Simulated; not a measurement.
input.yaml

```yaml
crystal:
  lattice:
    - [0.0, 2.5359519175, 2.5359519175]
    - [2.5359519175, 0.0, 2.5359519175]
    - [2.5359519175, 2.5359519175, 0.0]
  atoms:
    - { symbol: Fe, position: [0.125, 0.125, 0.125] }
    - { symbol: Fe, position: [0.875, 0.875, 0.875] }
hamiltonian:
  xc: blyp
  pseudopotentials:
    kind: paw
    paw:
      Fe: "pseudopotentials/Fe.paw"
basis:
  ecutwfc: 420
  fft_grid_basis: typed
kpoints:
  mp_grid: { grid: [12, 12, 12], shift: [0, 0, 0] }
magnetization:
  spin_polarized: false
scf:
  occupations: { method: fermi_dirac, width: 0.1 }
  lower_state_search: "off"
output:
  stress: true
```

and its output:

```
Engine: dft, x86_64-unknown-linux-gnu
Pseudopotentials: kind: paw
Pseudopotential: Fe, paw, valence charge 16, recommended cutoff 420 eV (normal) 
Functional definition: BLYP
  parameter beta = 0.0042
  parameter a = 0.04918
  parameter b = 0.132
  parameter c = 0.2533
  parameter d = 0.349
  exchange = b88_x(beta = beta)
  correlation = lyp_c(a = a, b = b, c = c, d = d)
Crystal: 2 atoms, lattice volume = 32.618 Å³
Basis set: ecut = 420 eV, 609 PW (Γ), exchange–correlation on 48×48×48 points (8 copies of the dense FFT grid, shifted against one another)
Bands: 20, of which v1, the nominal top of the filled ones, is band 16 counted from 1 (15 counted from 0)
Symmetry: 48 space group operations
Space group: Fd-3m (ITA 227), of the structure as read, at distance tolerance 3.2e-5 Å
k-points: 72 of 1728
Non-local potential: Fe, projectors of the file, l = 0: 3, l = 1: 2, l = 2: 3, l = 3: 1
PAW form: soft (Blöchl's): semilocal exchange-correlation on the pseudo side does not see the compensation charge
PAW frozen core: Fe, regenerated for the run's functional, and the local potential with it (the file was generated under x = pbe(κ = 0.804, μ = 0.2195149727645171), c = pbe(β = 0.06672455060314922))
PAW one-centre angular grid: Fe, 590 points (default); XC on 64 Gauss nodes
Initial density: superposition of atomic densities (neutral atoms: chi_scale 0, normalization atom), corrected by the library's trained network
Initial wavefunctions: pseudopotential atomic-orbital guess
Functional: x = b88, c = lyp
SCF iter   1: F=—  HF=-8974.486217 eV  |F-HF|=—  |Δ(HF+E_count)|=         —  Δρ=3.25e-2  dr2=2.89e-1  ethr=1.77e-3  ⟨swp⟩=4.2  Hψ=5502  notcnv=0
SCF iter   2: F=—  HF=-8974.443068 eV  |F-HF|=—  |Δ(HF+E_count)|=   4.31e-2  Δρ=1.02e-2  dr2=4.25e-2  ethr=9.05e-4  ⟨swp⟩=2.0  Hψ=2174  notcnv=0
SCF iter   3: F=—  HF=-8974.435235 eV  |F-HF|=—  |Δ(HF+E_count)|=   7.83e-3  Δρ=4.29e-3  dr2=1.03e-2  ethr=1.33e-4  ⟨swp⟩=1.1  Hψ=1449  notcnv=0
SCF iter   4: F=—  HF=-8974.433555 eV  |F-HF|=—  |Δ(HF+E_count)|=   1.68e-3  Δρ=1.74e-3  dr2=7.21e-4  ethr=3.23e-5  ⟨swp⟩=2.0  Hψ=1999  notcnv=0
SCF iter   5: F=—  HF=-8974.433712 eV  |F-HF|=—  |Δ(HF+E_count)|=   1.57e-4  Δρ=4.16e-4  dr2=5.61e-5  ethr=2.25e-6  ⟨swp⟩=2.7  Hψ=1995  notcnv=0
SCF iter   6: F=—  HF=-8974.433748 eV  |F-HF|=—  |Δ(HF+E_count)|=   3.66e-5  Δρ=8.47e-5  dr2=1.28e-6  ethr=1.75e-7  ⟨swp⟩=2.0  Hψ=2002  notcnv=0
SCF iter   7: F=—  HF=-8974.433752 eV  |F-HF|=—  |Δ(HF+E_count)|=   3.70e-6  Δρ=2.69e-5  dr2=1.72e-7  ethr=4.00e-9  ⟨swp⟩=2.0  Hψ=2044  notcnv=0
SCF iter   8: F=-8974.433752 eV  HF=-8974.433752 eV  |F-HF|=1.21e-8  |Δ(HF+E_count)|=   1.77e-7  Δρ=3.83e-6  dr2=2.56e-9  ethr=3.13e-10  ⟨swp⟩=4.0  Hψ=4651  notcnv=0
SCF 1 converged in 8 iterations: F = -8974.433752 eV  dr2 = 2.56e-9
SCF converged after 8 iterations
Free energy (F): -8974.433752 eV
Harris-Foulkes:  -8974.433752 eV  (|F-HF|=1.21e-8)
Internal energy: -8974.338164 eV  (E = F + TS)
E sigma→0 (E₀):  -8974.385958 eV
Entropy (-TS):   -0.095588 eV (-47.794 meV/atom)
Fermi energy:    11.967928 eV
--- Per-component energies (eV) ---
  E_band       = -627.410969
  E_kinetic    = 707.843333
  E_local      = -5556.509244  (includes V_loc(G=0)·N_el)
  E_nonlocal   = 430.681516
  E_hartree    = 2343.151976
  E_xc         = -231.123071
  E_vxc        = -296.513139  (∫ρ·V_xc dr)
  E_paw        = -2753.227084  (= ΣΔE_a)
  E_vpaw       = -599.219002  (= ΣTr[D̂ρ^β])
  E_aug_tail   = 0.001939  (compensation charges beyond the density's cutoff)
  E_ewald      = -3915.177429
  E_core_change = 0.019898  (= ΣΔE_core)
  E_smearing   = -0.095588  (= −TS)
  E_closure    = -0.000000  (closes the sum)
  Σ components = -8974.433752   (vs F -8974.433752, Δ=0.00e0)
--- Stress (GPa, compression-positive) ---
       -8.904272       0.000000       0.000000
        0.000000      -8.904272      -0.000000
        0.000000       0.000000      -8.904272
  P = ⅓ Tr σ = -8.9043 GPa (-89.043 kbar)
```

The BLYP equation of state behind this (2 atoms in its input) took 1.8 s on 2 threads of Intel Xeon Platinum 8259CL (Skylake/Cascade Lake). The host was shared, and the program was a development build.
